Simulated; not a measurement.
All numbers below come from an electronic-structure code, DFT PBE, scalar-relativistic, plane waves, PAW. Settings: cutoff 420 eV, Γ-centred meshes spaced at most about 0.3 Å⁻¹, and about 0.25 Å⁻¹ or finer for metals (2π included), Gaussian smearing. No spin polarisation.

Each guess is relaxed in cell and atoms at zero pressure, on a coarse mesh first where it starts far from rest and then on a converged one. The steps can't lower the symmetry of the start, but it can rise. Energies are static (0 K, no zero-point motion).

Two unrelaxed guesses for MgBe₂SO₂:

A.

```yaml
crystal:
  lattice:
    - [3.68249, 0.00000, 0.00000]
    - [0.00000, 3.68249, 0.00000]
    - [0.00000, 0.00000, 5.28801]
  atoms:
    - { symbol: Mg, position: [0.50000, 0.50000, 0.50000] }
    - { symbol: Be, position: [0.00000, 0.50000, 0.00000] }
    - { symbol: Be, position: [0.50000, 0.00000, 0.00000] }
    - { symbol: S, position: [0.50000, 0.50000, 0.00000] }
    - { symbol: O, position: [0.00000, 0.50000, 0.50000] }
    - { symbol: O, position: [0.50000, 0.00000, 0.50000] }
```

B.

```yaml
crystal:
  lattice:
    - [3.80438, 0.00000, 0.00000]
    - [0.00000, 3.80438, 0.00000]
    - [0.00000, 0.00000, 5.36968]
  atoms:
    - { symbol: Mg, position: [0.00000, 0.00000, 0.00000] }
    - { symbol: Be, position: [0.50000, 0.50000, 0.00000] }
    - { symbol: Be, position: [0.00000, 0.00000, 0.50000] }
    - { symbol: S, position: [0.50000, 0.50000, 0.50000] }
    - { symbol: O, position: [0.50000, 0.00000, 0.75815] }
    - { symbol: O, position: [0.00000, 0.50000, 0.24185] }
```

Question: Which guess leads to the lower structure, and by how much?

Answer: B ends lower, by 0.68 eV/atom. A: P4/mmm at 12.0 Å³/atom → P4/mmm at 13.1 Å³/atom; B: P-4m2 at 13.0 Å³/atom → P-4m2 at 18.2 Å³/atom. Counting O or S atoms around Be and Mg (for each partner element, those within 1.25 times its shortest distance or 1.15 times the sum of covalent radii, where it is the nearest in units of that sum or under 1.3; a plus sign parts groups by distance over the sum of covalent radii), the end of A has Mg 2+4, Be 2+2 and the end of B has Mg 4, Be 4. End of A. Conventional cell: a = 4.352 Å, c = 4.142 Å. Around Mg lie 2 S at 2.07 Å and 4 O at 2.18 Å; around Be lie 2 O at 2.07 Å and 2 S at 2.18 Å; S is surrounded by 2 Mg at 2.07 Å and 4 Be at 2.18 Å; O has 2 Be at 2.07 Å and 2 Mg at 2.18 Å. End of B. Conventional cell: a = 3.347 Å, c = 9.750 Å. Mg is surrounded by 4 O at 1.82 Å and 4 Be at 2.37 Å; Be on its first site has 4 O at 1.82 Å and 4 Mg at 2.37 Å; around S lie 4 Be at 2.37 Å; O has 2 Be at 1.82 Å and 2 Mg at 1.82 Å; 1 more site not described.

Ends held by symmetry can be saddle points. Neither end is the lowest form computed: that has space group P1 (No. 1) and lies 0.73 eV/atom below the better end. No dispersion correction is applied, so the spacing and binding between layers, chains or molecules are poorly described (P-4m2), and this can change margins and order among such cells. Some structure types and database cells were kept out of the candidates from the start, so a known form may be missing.
